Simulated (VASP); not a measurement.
# In (Im-3m) in VASP: single point with PBE

Aim: the single point of In with PBE.

Program: VASP 6.6.1. These are calculated values, not measurements. Logs are shortened: lines on timing, memory, paths and dates and some standing lists are left out, and cuts for length are marked.

## 1. Starting point

The structure is cubic, space group Im-3m (No. 229). The conventional cell has a = 3.814 Å, b = 3.814 Å, c = 3.814 Å, α = 90.00°, β = 90.00°, γ = 90.00°. Around In (site symmetry m-3m) lie 8 In at 3.30 Å.

This isn't the form of In at room conditions, which is tetragonal.

## 2. Single point, PBE

File INCAR:

```
SYSTEM = In
ALGO = Fast
EDIFF = 1E-6
ENCUT = 520
GGA = PE
ISIF = 2
ISMEAR = -1
LASPH = .TRUE.
LCHARG = .FALSE.
LREAL = .FALSE.
LWAVE = .FALSE.
NBANDS = 12
NELM = 100
PREC = Accurate
SIGMA = 0.05
```

File KPOINTS:

```
k-points
0
G
  15 15 15
  0 0 0
```

File POSCAR:

```
In
1.0
   -1.9071639637      1.9071639637      1.9071639637
    1.9071639637     -1.9071639637      1.9071639637
    1.9071639637      1.9071639637     -1.9071639637
In
1
Direct
    0.0000000000      0.0000000000      0.0000000000
```

Potentials or basis: VASP PAW PBE potentials, release 64 (In_d).

Launch:

```
cat potpaw_PBE.64/In_d/POTCAR > POTCAR
mpirun -np 1 vasp_std > vasp.out
```

OUTCAR:

```text
SYSTEM = In
   EDIFF = 1E-6
   ENCUT = 520
   GGA = PE
   ISIF = 2
   ISMEAR = -1
   LASPH = .TRUE.
   LREAL = .FALSE.
   NELM = 100
   PREC = Accurate

 ion  position               nearest neighbor table
   1  0.000  0.000  0.000-

  LATTYP: Found a body centered cubic cell.
 ALAT       =     3.8143279274

  Lattice vectors:

 A1 = (  -1.9071639637,   1.9071639637,   1.9071639637)
 A2 = (   1.9071639637,  -1.9071639637,   1.9071639637)
 A3 = (   1.9071639637,   1.9071639637,  -1.9071639637)

Analysis of symmetry for initial positions (statically):
=====================================================================
 Subroutine PRICEL returns:
 Original cell was already a primitive cell.

 Routine SETGRP: Setting up the symmetry group for a
 body centered cubic supercell.

 Subroutine GETGRP returns: Found 48 space group operations
 (whereof 48 operations were pure point group operations)
 out of a pool of 48 trial point group operations.

The static configuration has the point symmetry O_h .

Analysis of symmetry for dynamics (positions and initial velocities):
=====================================================================
 Subroutine PRICEL returns:
 Original cell was already a primitive cell.

 Routine SETGRP: Setting up the symmetry group for a
 body centered cubic supercell.

 Subroutine GETGRP returns: Found 48 space group operations
 (whereof 48 operations were pure point group operations)
 out of a pool of 48 trial point group operations.

The dynamic configuration has the point symmetry O_h .

 Subroutine INISYM returns: Found 48 space group operations
 (whereof 48 operations are pure point group operations),
 and found     1 'primitive' translations

----------------------------------------------------------------------------------------

                                     Primitive cell

  volume of cell :      27.7475

  direct lattice vectors                    reciprocal lattice vectors
    -1.907163964  1.907163964  1.907163964     0.000000000  0.262169383  0.262169383
     1.907163964 -1.907163964  1.907163964     0.262169383  0.000000000  0.262169383
     1.907163964  1.907163964 -1.907163964     0.262169383  0.262169383  0.000000000

  length of vectors
     3.303304883  3.303304883  3.303304883     0.370763497  0.370763497  0.370763497

  position of ions in fractional coordinates (direct lattice)
     0.000000000  0.000000000  0.000000000

  ion indices of the primitive-cell ions
[... 77 lines left out ...]
   NSW    =      0    number of steps for IOM
   IBRION =     -1    ionic relax: 0-MD 1-quasi-New 2-CG
   NFREE  =      0    steps in history (QN), initial steepest desc. (CG)
   ISIF   =      2    stress and relaxation
   ISYM   =      2    0-nonsym 1-usesym 2-fastsym
   POTIM  = 0.5000    time-step for ionic-motion
   TEBEG  =    0.0;   TEEND  =   0.0 temperature during run
   PSTRESS=    0.0 pullay stress
   NELECT =      13.0000    total number of electrons
   NUPDOWN=      -1.0000    fix difference up-down
   EMIN   =  10.00;   EMAX   =-10.00  energy-range for DOS
   EFERMI =   0.00;   METHOD = LEGACY
   ISMEAR =    -1;   SIGMA  =   0.05  broadening in eV -4-tet -1-fermi 0-gaus
   EFERMI_NEDOS =   21; number of points for ismear=-14 and -15
   IALGO  =     68    algorithm
   IMIX   =      4    mixing-type and parameters
     AMIX     =   0.40;   BMIX     =  1.00
     AMIX_MAG =   1.60;   BMIX_MAG =  1.00
  volume/ion in A,a.u.               =      27.75       187.25
  Fermi-wavevector in a.u.,A,eV,Ry     =   1.271495  2.402777 21.996525  1.616699
  Thomas-Fermi vector in A             =   2.404425
   LORBIT       =      0    0 simple, 1 ext, 2 COOP (PROOUT), +10 PAW based schemes
   GGA     = PE    functional components
   LHFCALC =     F    Hartree Fock is set to
   AEXX    =    0.0000 exact exchange contribution
   IVDW    =     0    specifies the selected vdW correction
   LEPSILON=     F    determine dielectric tensor
   LRPA    =     F    only Hartree local field effects (RPA)
 non-spin polarized calculation
 RMM-DIIS sequential band-by-band and
  energy-cutoff  :      520.00
  volume of cell :       27.75
 maximum number of plane-waves:       767
 NGX is ok and might be reduce to    28
   NGX = 13   NGY = 13   NGZ = 13

 number of electron      13.0000004 magnetization

 Free energy of the ion-electron system (eV)
  ---------------------------------------------------
  ext. energy  EPLUGINS =         0.00000000
  ---------------------------------------------------
  free energy    TOTEN  =        -2.54963446 eV

  energy without entropy =       -2.54491207  energy(sigma->0) =       -2.54727327

 E-fermi :   6.8837     XC(G=0):  -9.9789

 val. band max:        6.8377842794   @ k =  -0.4667   0.4667   0.4667
 cond. band min:       6.8965237940   @ k =   0.2667   0.2667   0.1333
 fundamental gap:      0.0587395146
 Fermi energy:         6.8836743356

 k-point     1 :       0.0000    0.0000    0.0000
  band No.  band energies     occupation
      1      -7.7489      2.00000
      2      -7.7489      2.00000
      3      -7.7489      2.00000
      4      -7.5102      2.00000
      5      -7.5102      2.00000
      6      -2.2696      2.00000
      7      17.3572      0.00000
      8      17.3572      0.00000
      9      17.3572      0.00000
     10      19.6996      0.00000
     11      19.6996      0.00000
     12      19.6996      0.00000
[... 331 lines left out ...]
 k-point    24 :       0.4000    0.2000    0.0000
  band No.  band energies     occupation
      1      -7.8066      2.00000
      2      -7.7010      2.00000
      3      -7.5487      2.00000
      4      -7.5222      2.00000
      5      -7.4250      2.00000
      6       3.4793      2.00000
      7       4.6996      2.00000
      8       8.7725      0.00000
      9      12.9593      0.00000
     10      18.1769      0.00000
     11      21.5508      0.00000
     12      21.7960      0.00000

 [... further k-points ...]
[... 5 lines left out ...]
  --------------------------------------------------------------------------------------
  -------------------------------------------------------------------------------------
  Total       -0.0053938     -0.0053938     -0.0053938      0.0000000     -0.0000000      0.0000000
  in kB       -0.3114460     -0.3114460     -0.3114460      0.0000000     -0.0000000      0.0000000
  external PRESSURE =      -0.3114460 kB  Pullay stress =       0.0000000 kB

 VOLUME and BASIS-vectors are now :
 -----------------------------------------------------------------------------
  energy-cutoff  :      520.00
  volume of cell :       27.75
      direct lattice vectors                 reciprocal lattice vectors
    -1.907163964  1.907163964  1.907163964     0.000000000  0.262169383  0.262169383
     1.907163964 -1.907163964  1.907163964     0.262169383  0.000000000  0.262169383
     1.907163964  1.907163964 -1.907163964     0.262169383  0.262169383  0.000000000

 POSITION                                       TOTAL-FORCE (eV/Angst)
 -----------------------------------------------------------------------------------
      0.00000      0.00000      0.00000         0.000000     -0.000000      0.000000
 -----------------------------------------------------------------------------------
    total drift:                               -0.000000     -0.000000     -0.000000

  FREE ENERGIE OF THE ION-ELECTRON SYSTEM (eV)
  ---------------------------------------------------
  free  energy   TOTEN  =        -2.5496344602 eV

  energy  without entropy=       -2.5449120705  energy(sigma->0) =       -2.54727327
```

It took 22 s on 1 thread of Intel Xeon 6975P-C (Granite Rapids), shared host; peak memory 0.17 GiB.

What came out:

* Free energy: -2.5496 eV
* Pressure: 0.0 GPa
* Band gap on the k mesh: none (metal or under the smearing width)

Levels at points of the mesh, in eV from the Fermi level:
```tsv
k point	band 3	band 4	band 5	band 6	band 7	band 8	band 9	band 10
(0.00, 0.00, 0.00)	-14.63	-14.39	-14.39	-9.15	10.47	10.47	10.47	12.82
```
